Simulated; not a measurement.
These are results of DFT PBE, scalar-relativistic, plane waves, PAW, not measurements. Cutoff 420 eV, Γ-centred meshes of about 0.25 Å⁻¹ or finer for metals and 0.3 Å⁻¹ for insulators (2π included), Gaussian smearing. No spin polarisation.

Temperature and zero-point effects are left out.

Two relaxed structures of In3O:

A.

```xyz
8
Lattice="5.8669 0.0000 0.0000 -2.9335 5.0809 0.0000 0.0000 0.0000 5.9392" Properties=species:S:1:pos:R:3 pbc="T T T"
In    3.8876    0.0000    4.4544
In    1.9793    0.0000    1.4848
In   -1.9438    3.3668    4.4544
In    0.9897    1.7141    4.4544
In   -0.9897    1.7141    1.4848
In    1.9438    3.3668    1.4848
O     0.0000    0.0000    2.9696
O     0.0000    0.0000    0.0000
```

B.

```xyz
4
Lattice="3.3693 0.0000 0.0000 -1.6846 2.9179 0.0000 0.0000 0.0000 9.2437" Properties=species:S:1:pos:R:3 pbc="T T T"
In    0.0000    1.9452    8.3186
In    0.0000    1.9452    2.0258
In    1.6846    0.9726    5.4815
O     0.0000    0.0000    3.0441
```

Problem. Which would you expect to be lower, and how large is the difference?

Solution. B is lower, by 68 meV/atom. A has space group P6_3/mcm (No. 193), 22.1 Å³/atom and no gap on its mesh; B has space group P3m1 (No. 156), 22.7 Å³/atom and no gap. Counting In atoms around O (those within 1.25 times the shortest such distance or 1.15 times the sum of covalent radii; the shortest distance is added where it is long for a bond), A has O 6 from 2.5 Å and B has O 3. In A, In is surrounded by 2 O at 2.47 Å; O is surrounded by 6 In at 2.47 Å and 2 O at 2.97 Å. In B, In on its first site is surrounded by 1 In at 2.95 Å and 9 In at 3.37–3.44 Å; In on its second site is surrounded by 3 O at 2.20 Å, 1 In at 2.95 Å, 6 In at 3.37 Å and 3 In at 3.97 Å; O has 3 In at 2.20 Å and 3 In at 3.12 Å; 1 more site not described. Both come from trial cells of a structure search, whose lowest cell (Cm, 22.9 Å³/atom) lies 61 meV/atom below the lower of the two.

In P3m1 an odd number of electrons in the primitive cell allows no gap without spin; a larger cell or a magnetic state could open one. Trial moments fell under 0.15 μB along the way in P6_3/mcm and P3m1; another start might hold them. With atoms moved at random, B (by 60 meV/atom) fell into a lower structure. A had no clear such test and can be a saddle point. Some types were kept out of the candidates beforehand, so the set may lack a known form.

Wall times with 4 to 8 atoms in the input, where recorded: PBE single point (4 runs), 5.5 to 10 s each; PBE cell relaxation (3 runs), 28 s to 5.2 min each. They ran on one thread of Intel Xeon 6975P-C (Granite Rapids). Launch command: `dft run input.yaml --threads 1 --pin off --max-ram 2560MiB --backend cpu --events-out ev --progress --plain --runs-dir out`. The times give a sense of scale, and aren't a controlled comparison. The hosts were shared, and the program was a development build.
